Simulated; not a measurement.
**LaTl3 (AuCu3 type): zero-pressure volume and bulk modulus with revPBE + D3(BJ)**

Aim: take the cell of LaTl3 (AuCu3 type) to zero pressure with revPBE + D3(BJ), then fit an equation of state.

Method: DFT revPBE + D3(BJ), scalar-relativistic, plane waves, PAW.

1 further run of the same task is left out (it didn't finish).

### 1 The structure to begin with

The structure is cubic, space group Pm-3m (No. 221). The conventional cell has a = 4.799 Å, b = 4.799 Å, c = 4.799 Å, α = 90.00°, β = 90.00°, γ = 90.00°. Around La (site symmetry m-3m) lie 12 Tl at 3.39 Å. Tl (site symmetry 4/mmm) has 4 La at 3.39 Å and 8 Tl at 3.39 Å as nearest neighbours.

As a file:

```
La Tl
1.0
     4.79900    0.00000    0.00000
     0.00000    4.79900    0.00000
     0.00000    0.00000    4.79900
La Tl
1 3
Direct
  0.00000 0.00000 0.00000
  0.00000 0.50000 0.50000
  0.50000 0.50000 0.00000
  0.50000 0.00000 0.50000
```

An earlier run on this cell at PBE gave 3.42 GPa at 27.631 Å³/atom (6×6×6 mesh), metallic. The cell is compressed at this level.

### 2 At the given cell

Input file input.yaml:

```yaml
crystal:
  lattice:
    - [4.7989986337, 0.0, 0.0]
    - [0.0, 4.7989986337, 0.0]
    - [0.0, 0.0, 4.7989986337]
  atoms:
    - { symbol: La, position: [0.0, 0.0, 0.0] }
    - { symbol: Tl, position: [0.0, 0.5, 0.5] }
    - { symbol: Tl, position: [0.5, 0.5, 0.0] }
    - { symbol: Tl, position: [0.5, 0.0, 0.5] }
basis:
  ecutwfc: 420
  ecutrho_ratio: 4
kpoints:
  mp_grid: { grid: [6, 6, 6] }
hamiltonian:
  xc: revpbe
  dispersion: d3bj
scf:
  occupations: { method: gaussian, width: 0.05 }
output:
  forces: true
  stress: true
  eigenvalues: true
```

Run with:

```
> dft run input.yaml --threads 4 --pin off --max-ram 6144MiB --backend cpu --events-out ev --progress --plain --runs-dir out
```

After this run come: A step to a new volume; A step to a new volume; Volume × 0.98 of the new zero; Volume × 1.02 of the new zero; Volume × 0.96 of the new zero; Volume × 1.04 of the new zero.

Before running it: what results should come out? Wanted: V0; B0; gap on the mesh; dispersion energy.

As calculated:

| quantity | value |
| --- | --- |
| V0 | 27.933 Å³/atom |
| B0 | 52 GPa |
| gap on the mesh | none (metal) |
| dispersion energy | -691 meV/atom |
| time in all | 4.9 s |

What this shows: revPBE + D3(BJ) puts the minimum at 27.93 Å³/atom, +1.1 % from the cell given, which stood at 3.4 GPa under PBE, with a bulk modulus of 52 GPa. The PAW datasets were made for PBE. Spin–orbit coupling is left out, though the cell holds Tl; in elements this heavy it can shift levels and gaps by tenths of an eV.

Timing: 8 of the runs behind this (inputs of 4 atoms) took 0.64 to 0.77 s of wall time each (median 0.69 s), on 4 threads of Intel Xeon 6975P-C (Granite Rapids). For example: PBE single point, 0.64 s. The hosts were shared with other jobs. The program was a development build.
